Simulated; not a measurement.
## Charge transition levels of Sn started on a K site in cubic perovskite KTaO3

Supercell of 40 atoms (a = 7.971 Å, b = 7.971 Å, c = 7.971 Å, α = 90.00°, β = 90.00°, γ = 90.00°), the single k point (¼, ¼, ¼) without its symmetry partners, the program with PAW and plane waves, without spin–orbit coupling. Each charge state was relaxed with PBEsol; other functionals are single points on PBEsol atoms; where several starts ran, each row takes the lowest. The valence top and gap of the host come from its small cell on a dense mesh, with the band extrema sought between the mesh points, lined up by the mean potential. Energies hold the monopole and alignment terms (assumed dielectric constant 200) and put the Fermi level at the host's valence top.

PBEsol (host gap 2.13 eV):

```tsv
charge	energy less that of q = +3 (eV)	moment (μB)	nearest atoms to the placed atom or the middle of the vacant sites (Å)
+3	0.000	0 (no spin)	O 2.09, O 2.10, O 2.13, O 2.13, O 2.32, O 2.43
+2	0.360	1.0	O 2.22, O 2.22, O 2.24, O 2.25, O 2.85, O 2.90
+1	0.443	0 (no spin)	O 2.70, O 2.73, O 2.74, O 2.75, O 2.75, O 2.78
0*	3.309	1.0	O 2.48, O 2.49, O 2.52, O 2.52, O 2.79, O 2.83
```

Task: Where do the PBEsol transition levels lie? A level (q/q′) is [E(q′) − E(q)]/(q − q′).

Result: Among the charges computed, from the valence top: (+3/+1) at 0.22 eV; (+1/0) at 2.87 eV (with a starred state), above the gap. The state +2 is never the lowest among those computed.

HSE06 (host gap 3.59 eV):

| charge | energy less that of q = +3 (eV) | moment (μB) | nearest atoms to the placed atom or the middle of the vacant sites (Å) |
| --- | --- | --- | --- |
| +3 | 0.000 | 0 (no spin) | O 2.09, O 2.10, O 2.13, O 2.13, O 2.32, O 2.43 |
| +2 | 1.348 | 1.0 | O 2.22, O 2.22, O 2.24, O 2.25, O 2.85, O 2.90 |
| +1 | 2.468 | 0 (no spin) | O 2.70, O 2.73, O 2.74, O 2.75, O 2.75, O 2.78 |

Task: Where do the HSE06 transition levels lie? A level (q/q′) is [E(q′) − E(q)]/(q − q′).

Result: Among the charges computed, from the valence top: (+3/+1) at 1.23 eV. The state +2 is never the lowest among those computed.

Task: By HSE06 the formation energies against the elements at the valence top are -2.54 eV (q = +3), -1.21 eV (q = +2), -0.09 eV (q = +1). Which of these states is stable with the Fermi level 0.90 eV above the valence top?

Result: E(q) + q·E_F gives 0.16 eV (q = +3), 0.59 eV (q = +2), 0.81 eV (q = +1), so q = +3 (charges beyond the list could lie lower).

* the charge sits partly or wholly in a band of the host, so this cell can't place a level with this state, and a match or miss with it says little.

A level within a few tenths of an eV of an edge may be shallow, or near the edge only because that functional's gap is too small. A cell of this size at one k point can't place a shallow carrier.

Semilocal functionals tend to spread a hole or an electron that a hybrid traps, and a hybrid on PBEsol atoms lacks the distortion that traps it.

Each state relaxed from few starts and may have missed a lower structure; the structure can change with the charge, also beyond the atoms listed.

The alignment term reaches 1.23 eV here, and the levels are uncertain by a good part of that.

The ideal cubic host may itself distort around the defect, which enters these energies.

By PBEsol the host's top filled band at this k point lies 0.18 eV below the valence top and its lowest empty band 0.80 eV above the conduction edge. A charge in those bands shifts the levels by as much, and the point-charge term doesn't apply to it.

A level outside the gap means that one of its two charge states isn't stable for a Fermi level in the gap, in this cell.

In HSE06 the (+3/+1) level lies in the lower part of the gap, and Sn passes directly between the two charges, the ordering of a negative-U centre. On a K⁺ site, +3 and +1 correspond formally to Sn(IV), with an empty 5s shell, and Sn(II), with a filled one; +2 would be the unfavourable 5s¹ configuration. The geometry supports this reading: the shortest Sn–O contacts lengthen from 2.09 Å to 2.70 Å as the 5s shell fills. Relaxation on taking up the electron pair thus probably offsets their repulsion, though +2 loses by a small enough margin that the pairing is less certain than the oxidation states. The deeper HSE06 level may largely reflect a lowered O 2p valence top.

The long contacts in the +1 state are unusual for Sn(II), whose lone pair commonly favours a few short bonds on one side. The relaxation may have stayed near the central K position, in which case an off-centre Sn(II) would move the (+3/+1) level closer to the valence band.

Wall time of the runs: PBEsol single point (7 runs), 0.3 to 7.3 s each on 2 to 8 threads, plus one NVIDIA GB300 GPU for 2 of the runs; HSE06 single point (10 runs), 3.9 s to 7.6 min each on 2 to 8 threads, plus one NVIDIA GB300 GPU for 2 of the runs; PBEsol relaxation (4 runs, 40 atoms), 13 s to 1.9 min each on 7 threads. They ran on 2 to 8 threads of Arm Neoverse V2 (where recorded), plus one NVIDIA GB300 GPU for 4 of the runs. This isn't a like-for-like benchmark. Some machines were shared, so the times are rough. The program was a development build.
